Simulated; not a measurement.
B4Sb3P as one 8-atom ordering (P-4m2) on the zincblende lattice: a relaxation of cell and atoms in a PAW code (PBE). It starts from a guessed cell.

Input (YAML):
```yaml
crystal:
  lattice:
    - [3.5043216757, 0.0, 0.0]
    - [0.0, 3.5043216757, 0.0]
    - [0.0, 0.0, 9.9117184813]
  atoms:
    - { symbol: P, position: [0.0, 0.0, 0.0] }
    - { symbol: B, position: [0.0, 0.5, 0.875] }
    - { symbol: Sb, position: [0.5, 0.5, 0.75] }
    - { symbol: B, position: [0.5, 0.0, 0.625] }
    - { symbol: Sb, position: [0.0, 0.0, 0.5] }
    - { symbol: B, position: [0.0, 0.5, 0.375] }
    - { symbol: Sb, position: [0.5, 0.5, 0.25] }
    - { symbol: B, position: [0.5, 0.0, 0.125] }
kpoints:
  mp_grid: { grid: [6, 6, 2] }
hamiltonian:
  xc: pbe
scf:
  occupations: { method: fermi_dirac, width: 0.02 }
relax:
  f_tol: 0.005
  cell: {}
output:
  write_density: true
  write_potential: true
  elf: true
  volumetric_format: npy
```

Run as `dft run input.yaml --threads 4 --pin off --max-ram 6451MiB --backend cpu --events-out ev --progress --plain --runs-dir out`.

Task: What wall time did it need on 4 threads of Intel(R) Xeon(R) Processor @ 2.50GHz (Skylake/Cascade Lake) (shared host), load about 0.9 per core, and what peak of host memory did it reach?

Result: About 32 s, with a peak of 0.5 GiB.

Task: Predict the output.

Result: What the program printed (shortened):
```
Pseudopotential: P, paw, valence charge 5, recommended cutoff 420 eV (normal)
Pseudopotential: B, paw, valence charge 3, recommended cutoff 420 eV (normal)
Pseudopotential: Sb, paw, valence charge 15, recommended cutoff 420 eV (normal)
Functional definition: PBE
Crystal: 8 atoms, lattice volume = 121.719 Å³
Basis set: ecut = 420 eV, 2381 PW (Γ)
Bands: 39, of which v1, the nominal top of the filled ones, is band 31 counted from 1 (30 counted from 0)
Symmetry: 8 space group operations
Space group: P-4m2 (ITA 115)
k-points: 20 of 72
preconditioner: auto → Resta (q_TF=auto, 2.438 Å⁻¹)  ε∞=4.8  [insulator: Δε(μ)=0.718 eV  σ=0.020 eV  ℏωp=19.0 eV]
relax step 1: F+E_penalty+E_count = -20829.49576321 eV  max|allowed force component| = 2.985e0 eV/Å  Δτ_max = 0.0000 Å  P = +13.942 GPa  Ω = 121.719 Å³
relax step 2: F+E_penalty+E_count = -20830.59151000 eV  max|allowed force component| = 3.293e-1 eV/Å  Δτ_max = 0.1986 Å  P = +0.058 GPa  Ω = 132.298 Å³
relax step 3: F+E_penalty+E_count = -20830.59924254 eV  max|allowed force component| = 1.027e-1 eV/Å  Δτ_max = 0.0142 Å  P = -0.367 GPa  Ω = 132.643 Å³
relax step 4: F+E_penalty+E_count = -20830.60592454 eV  max|allowed force component| = 4.658e-2 eV/Å  Δτ_max = 0.0053 Å  P = -0.078 GPa  Ω = 132.299 Å³
relax step 5: F+E_penalty+E_count = -20830.60614823 eV  max|allowed force component| = 1.477e-3 eV/Å  Δτ_max = 0.0028 Å  P = -0.009 GPa  Ω = 132.210 Å³
relax step 6: F+E_penalty+E_count = -20830.61479689 eV  max|allowed force component| = 1.455e-3 eV/Å  Δτ_max = 0.0000 Å  P = +0.038 GPa  Ω = 132.210 Å³  (SCF on a basis re-selected at this cell)
Free energy (F): -20830.614797 eV
Internal energy: -20830.614715 eV  (E = F + TS)
E sigma→0 (E₀):  -20830.614756 eV
Entropy (-TS):   -0.000082 eV (-0.010 meV/atom)
Fermi energy:    10.492283 eV
--- Per-component energies (eV) ---
  E_band       = -426.654365
  E_kinetic    = 882.243617
  E_local      = -5247.829531
  E_nonlocal   = 1174.175999
  E_hartree    = 2391.481860
  E_xc         = -603.328383
  E_vxc        = -500.050263
  E_paw        = -14619.131843
  E_vpaw       = -1518.158032
  E_ewald      = -4808.226419
  E_smearing   = -0.000082
--- Forces (eV/Å), atoms counted from 1 ---
  atom   1  P       0.00000      0.00000      0.00000
  atom   2  B       0.00000      0.00000      0.00145
  atom   3  Sb      0.00000      0.00000      0.00125
  atom   4  B       0.00000      0.00000      0.00019
  atom   5  Sb      0.00000      0.00000      0.00000
  atom   6  B       0.00000      0.00000    -0.00019
  atom   7  Sb      0.00000      0.00000    -0.00125
  atom   8  B       0.00000      0.00000    -0.00145
--- Stress (GPa, compression-positive) ---
        0.035307       0.000000       0.000000
        0.000000       0.035307       0.000000
        0.000000       0.000000       0.043179
  P = ⅓ Tr σ = 0.0379 GPa (0.379 kbar)
--- Relaxed structure (5 steps of the walk, 5 accepted, 1 SCFs on fresh bases) ---
  F+E_penalty+E_count = -20830.61479689 eV   max|allowed force component| = 1.455e-3 eV/Å
  cell:  # Å, volume = 132.2103 Å³
    - [3.596214, 0.000000, 0.000000]
    - [0.000000, 3.596214, 0.000000]
    - [0.000000, 0.000000, 10.222907]
  atoms:
    - { symbol: P, position: [0.000000, 0.000000, 0.000000] }
    - { symbol: B, position: [0.000000, 0.500000, 0.896754] }
    - { symbol: Sb, position: [0.500000, 0.500000, 0.762792] }
    - { symbol: B, position: [0.500000, 0.000000, 0.631517] }
    - { symbol: Sb, position: [0.000000, 0.000000, 0.500000] }
    - { symbol: B, position: [0.000000, 0.500000, 0.368483] }
    - { symbol: Sb, position: [0.500000, 0.500000, 0.237208] }
    - { symbol: B, position: [0.500000, 0.000000, 0.103246] }
```
Iteration counts and the last digits belong to this one run.

Planar averages along the third cell vector, from rho_z.tsv and v_z.tsv (valence density with its augmentation; electrostatic potential energy of an electron, of which only differences have a meaning):
```tsv
z (Å)	ρ (e/Å³)	v_es (eV)
0.00	0.271	1.95
0.28	0.288	2.96
0.71	0.299	5.07
0.99	0.267	5.00
1.28	0.262	5.56
1.56	0.288	6.10
1.99	0.566	4.55
2.27	1.059	3.74
2.56	1.091	3.71
2.98	0.427	5.05
3.27	0.296	5.91
3.55	0.261	5.55
3.83	0.251	5.28
4.26	0.293	5.93
4.54	0.417	5.10
4.83	0.834	4.00
5.25	1.076	3.71
5.54	0.585	4.47
5.82	0.331	5.67
6.25	0.260	5.54
6.53	0.252	5.28
6.82	0.275	5.84
7.10	0.336	5.63
7.53	0.855	3.98
7.81	1.178	3.62
8.09	0.811	4.05
8.52	0.323	5.82
8.80	0.272	5.97
9.09	0.259	5.16
9.37	0.283	5.07
9.80	0.302	3.93
10.08	0.276	2.21
```

The walk took 5 steps, besides SCFs solved again on a fresh basis, and changed the volume by +8.6 %. The last SCF, on a fresh basis, lies 140 meV an atom below the first. At the end: it is tetragonal, P-4m2 (No. 115); conventional cell a = 3.596 Å, c = 10.223 Å, 16.53 Å³ an atom. Around P lie 4 B at 2.08 Å; around B lie 2 P at 2.08 Å and 2 Sb at 2.26 Å; around Sb lie 4 B at 2.24–2.26 Å; around B lie 4 Sb at 2.24–2.25 Å; around Sb lie 4 B at 2.25 Å.

The calculation is spin-unpolarised, and the structure need not be a phase that has been made.
